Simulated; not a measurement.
**Two states of K2YVBr6**

```
CELL_PARAMETERS angstrom
3.98692 6.71948 -0.05807
-3.50243 6.43976 0.15161
-0.17506 0.04509 6.24465
ATOMIC_POSITIONS crystal
Y 0.99883 0.00274 0.98787
V 0.00836 0.97908 0.49687
K 0.33274 0.34035 0.75160
K 0.67148 0.67539 0.25209
Br 0.16817 0.15727 0.25991
Br 0.85050 0.30834 0.75889
Br 0.69638 0.14383 0.24581
Br 0.83022 0.84666 0.74454
Br 0.17724 0.67470 0.25948
Br 0.31528 0.83738 0.75035
```

Single point with PBE, with U_eff = 3.77 eV on V d (all-electron-ortho-atomic projectors). Cutoff 420 eV, PAW datasets, 3×3×3 (shifted by 0, 0, 0.5 steps) k mesh, fermi-dirac filling (width 0.1 eV). The cell carries a charge of +1 e on a uniform background.

State A: V2 up (collinear spin). State B: no moments (no spin polarisation).

Task: Which state is lower, and how do they differ?

Result: State A is lower by 254.6 meV an atom at zero smearing; in free energy at this smearing B lies +248.2 meV an atom from A.

| state | free energy (meV/atom) | largest moment in a small sphere (μB) | net moment (μB/cell) | gap on mesh (eV) | pressure (GPa) | largest force (eV/Å) |
| --- | --- | --- | --- | --- | --- | --- |
| A | 0.0 | 2.46 | 3.00 | 3.15 | n/a | 5.98 |
| B | 248.2 | 0.00 | 0.00 | metal | n/a | 6.01 |

Origin: a cell with a point defect, so it need not be a known compound. Caveats: an odd or shifted mesh can miss the band edges, so this level's true gap may be smaller; atoms or cell far from equilibrium; charged cell with a uniform background; odd electron count without spin polarisation, so a magnetic state may lie lower; the Fermi level lies in a narrow band between gaps, which spin or distortion may split; the k mesh is coarse if the cell is a metal.

Time and hardware: of two timed runs behind this (inputs of 10 atoms), the shorter took 78 s of wall time and the longer 2.9 min, on 2 threads (processor not recorded). The program was a development build.
